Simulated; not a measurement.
**What strain does to InAs (wurtzite)**

InAs built on the wurtzite prototype, relaxed with r2SCAN in a plane-wave code. Space group P6_3mc (No. 186), hexagonal; conventional cell a = 4.312 Å, c = 7.079 Å, 28.50 Å³ an atom. In is surrounded by 4 As at 2.64–2.65 Å; As is surrounded by 4 In at 2.64–2.65 Å.

The axes x, y and z are those of this cell:
```
In As
1.0
     4.31206    0.00000    0.00000
    -2.15603    3.73435    0.00000
     0.00000    0.00000    7.07917
In As
2 2
Cartesian
  0.0000 2.4896 0.0017
  2.1560 1.2448 3.5412
  0.0000 2.4896 2.6530
  2.1560 1.2448 6.1926
```

Unstrained: HSE06 gives a direct gap of 0.398 eV at Γ. Meshes: HSE06 6×6×4. Strains are changes of length per length, and xy shears are angles. After each strain the atoms were relaxed again with r2SCAN within the symmetry that the strain leaves, so tilts or polar shifts that break it weren't tested; points keep the names that they have in the unstrained zone. Note: simulated data, non-magnetic, for a generated structure that need not be the stable one.

Changes of the least gap in eV (an overlap counts as a negative gap):

| strain | volume change (%) | space group | HSE06 |
| --- | --- | --- | --- |
| isotropic -5.0 % on every length | -14.3 | P6_3mc | +0.922 |
| epitaxial +5.0 % in the xy plane, free normal strain -2.36 % | +7.6 | P6_3mc | -0.333 |
| epitaxial -4.0 % in the xy plane, free normal strain +2.27 % | -5.7 | P6_3mc | +0.003 |
| xy shear, engineering strain (angle) -5.0 % | -0.1 | P2_1 | -0.158 |

Isotropic -5.0 % on every length. HSE06: the gap goes from 0.398 to 1.320 eV (+0.922 eV); with HSE06 the top three valence levels at Γ, grouped 2+1 from the top over 117 meV, become 2+1 over 157 meV. For HSE06, dE_g/d ln V = -6.0 eV over this step.

Epitaxial +5.0 % in the xy plane, free normal strain -2.36 %. HSE06: the gap goes from 0.398 to 0.065 eV (-0.333 eV); it turns from direct (Γ) to indirect (Γ–K (0.07) → Γ); so small a gap is at the limit of these settings; with HSE06 the top three valence levels at Γ, grouped 2+1 from the top over 117 meV, become 2+1 over 17 meV.

Epitaxial -4.0 % in the xy plane, free normal strain +2.27 %. HSE06: the gap goes from 0.398 to 0.401 eV (+0.003 eV).

Xy shear, engineering strain (angle) -5.0 %. HSE06: the gap goes from 0.398 to 0.240 eV (-0.158 eV); with HSE06 the top three valence levels at Γ, grouped 2+1 from the top over 117 meV, become 1+1+1 over 272 meV.

No spin-orbit coupling is included; it can move band edges with weight on the heavy atoms by tenths of an eV.

Where an edge lies off the special points, it is a point of the mesh or the k point where a search put PBE's edge or least direct gap, reused for the other functionals, whose own edges may lie a little apart.

The meshes of the hybrids are coarse, so their gaps aren't converged to the digits shown.

The splittings at Γ are without spin-orbit coupling, which regroups them where it is of like size or larger.

Cost: 5 timed runs behind this (HSE06 single point; inputs of 4 atoms) needed 5 to 7.5 min of wall time each (median 6.3 min), on 4 threads of AMD EPYC (Zen 3). Launch command: `dft run input.yaml --threads 4 --pin off --max-ram 4608MiB --backend cpu --events-out ev --progress --plain --runs-dir out`. The hosts were shared, so the times are rough. The program was a development build.
